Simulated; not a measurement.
An input:

```yaml
crystal:
  lattice:
    - [5.5816227565, 0.0, 0.0]
    - [0.0, 5.5816227565, 0.0]
    - [0.0, 0.0, 5.5816227565]
  atoms:
    - { symbol: As, position: [0.0, 1.0, 0.0] }
    - { symbol: As, position: [0.5, 0.5, 0.5] }
    - { symbol: As, position: [0.25, 0.0, 0.5] }
    - { symbol: As, position: [0.75, 1.0, 0.5] }
    - { symbol: As, position: [0.5, 0.25, 0.0] }
    - { symbol: As, position: [0.5, 0.75, 0.0] }
    - { symbol: As, position: [1.0, 0.5, 0.25] }
    - { symbol: As, position: [1.0, 0.5, 0.75] }
hamiltonian:
  xc: blyp
  pseudopotentials:
    kind: paw
    paw:
      As: "pseudopotentials/As.paw"
basis:
  ecutwfc: 420
  fft_grid_basis: typed
kpoints:
  mp_grid: { grid: [6, 6, 6], shift: [0, 0, 0] }
magnetization:
  spin_polarized: false
scf:
  occupations: { method: fermi_dirac, width: 0.1 }
```

Terminal output

```
Engine: dft, aarch64-unknown-linux-gnu
Pseudopotentials: kind: paw
Pseudopotential: As, paw, valence charge 15, recommended cutoff 420 eV (normal) 
Functional definition: BLYP
  parameter beta = 0.0042
  parameter a = 0.04918
  parameter b = 0.132
  parameter c = 0.2533
  parameter d = 0.349
  exchange = b88_x(beta = beta)
  correlation = lyp_c(a = a, b = b, c = c, d = d)
Crystal: 8 atoms, lattice volume = 173.893 Å³
Basis set: ecut = 420 eV, 3407 PW (Γ), exchange–correlation on 80×80×80 points (8 copies of the dense FFT grid, shifted against one another)
Bands: 68, of which v1, the nominal top of the filled ones, is band 60 counted from 1 (59 counted from 0)
Symmetry: 48 space group operations
Space group: Pm-3n (ITA 223), of the structure as read, at distance tolerance 5.6e-5 Å
k-points: 20 of 216
Non-local potential: As, projectors of the file, l = 0: 2, l = 1: 2, l = 2: 3, l = 3: 1
PAW form: soft (Blöchl's): semilocal exchange-correlation on the pseudo side does not see the compensation charge
PAW frozen core: As, regenerated for the run's functional, and the local potential with it (the file was generated under x = pbe(κ = 0.804, μ = 0.2195149727645171), c = pbe(β = 0.06672455060314922))
PAW one-centre angular grid: As, 590 points (default); XC on 64 Gauss nodes
Initial density: superposition of atomic densities (neutral atoms: chi_scale 0, normalization atom), corrected by the library's trained network
Initial wavefunctions: pseudopotential atomic-orbital guess
Functional: x = b88, c = lyp
SCF iter   1: F=—  HF=-38927.711204 eV  |F-HF|=—  |Δ(HF+E_count)|=         —  Δρ=8.57e-3  dr2=1.35e-1  ethr=1.77e-3  ⟨swp⟩=5.0  Hψ=4410  notcnv=0
SCF iter   2: F=—  HF=-38927.678144 eV  |F-HF|=—  |Δ(HF+E_count)|=   3.31e-2  Δρ=5.49e-3  dr2=5.93e-2  ethr=1.12e-4  ⟨swp⟩=1.0  Hψ=1600  notcnv=0
SCF iter   3: F=—  HF=-38927.659984 eV  |F-HF|=—  |Δ(HF+E_count)|=   1.82e-2  Δρ=1.26e-3  dr2=2.17e-3  ethr=4.94e-5  ⟨swp⟩=3.0  Hψ=2744  notcnv=0
SCF iter   4: F=—  HF=-38927.657438 eV  |F-HF|=—  |Δ(HF+E_count)|=   2.55e-3  Δρ=8.06e-4  dr2=4.91e-4  ethr=1.81e-6  ⟨swp⟩=2.0  Hψ=2574  notcnv=0
SCF iter   5: F=—  HF=-38927.657331 eV  |F-HF|=—  |Δ(HF+E_count)|=   1.08e-4  Δρ=1.24e-4  dr2=1.36e-5  ethr=4.09e-7  ⟨swp⟩=2.0  Hψ=2582  notcnv=0
SCF iter   6: F=—  HF=-38927.657286 eV  |F-HF|=—  |Δ(HF+E_count)|=   4.48e-5  Δρ=3.72e-5  dr2=2.77e-6  ethr=1.13e-8  ⟨swp⟩=2.0  Hψ=2575  notcnv=0
SCF iter   7: F=—  HF=-38927.657375 eV  |F-HF|=—  |Δ(HF+E_count)|=   8.88e-5  Δρ=1.89e-5  dr2=6.50e-7  ethr=2.31e-9  ⟨swp⟩=2.0  Hψ=2572  notcnv=0
SCF iter   8: F=-38927.657375 eV  HF=-38927.657375 eV  |F-HF|=1.90e-8  |Δ(HF+E_count)|=   2.21e-7  Δρ=5.59e-6  dr2=5.86e-8  ethr=8.33e-11  ⟨swp⟩=1.0  Hψ=4010  notcnv=0
SCF 1 converged in 8 iterations: F = -38927.657375 eV  dr2 = 5.86e-8
SCF converged after 8 iterations
Free energy (F): -38927.657375 eV
Harris-Foulkes:  -38927.657375 eV  (|F-HF|=1.90e-8)
Internal energy: -38927.440025 eV  (E = F + TS)
E sigma→0 (E₀):  -38927.548700 eV
Entropy (-TS):   -0.217350 eV (-27.169 meV/atom)
Fermi energy:    10.793950 eV
--- Per-component energies (eV) ---
  E_band       = -1836.741797
  E_kinetic    = 812.945280
  E_local      = -12640.122213  (includes V_loc(G=0)·N_el)
  E_nonlocal   = -5389.718591
  E_hartree    = 7056.917263
  E_xc         = -618.543250
  E_vxc        = -610.647248  (∫ρ·V_xc dr)
  E_paw        = -14768.622247  (= ΣΔE_a)
  E_vpaw       = 1876.959399  (= ΣTr[D̂ρ^β])
  E_aug_tail   = 0.000067  (compensation charges beyond the density's cutoff)
  E_ewald      = -13381.861290
  E_core_change = 1.564957  (= ΣΔE_core)
  E_smearing   = -0.217350  (= −TS)
  E_closure    = 0.000000  (closes the sum)
  Σ components = -38927.657375   (vs F -38927.657375, Δ=0.00e0)
```

Command:

```sh
dft run input.yaml --threads 4 --pin off --max-ram 8192MiB --backend cpu --events-out ev --progress --plain --runs-dir out
```

On 4 threads of Arm Neoverse V2 (shared host) this took about 3.3 s of wall time and 13 s of CPU time, with 0.64 GiB at the peak.
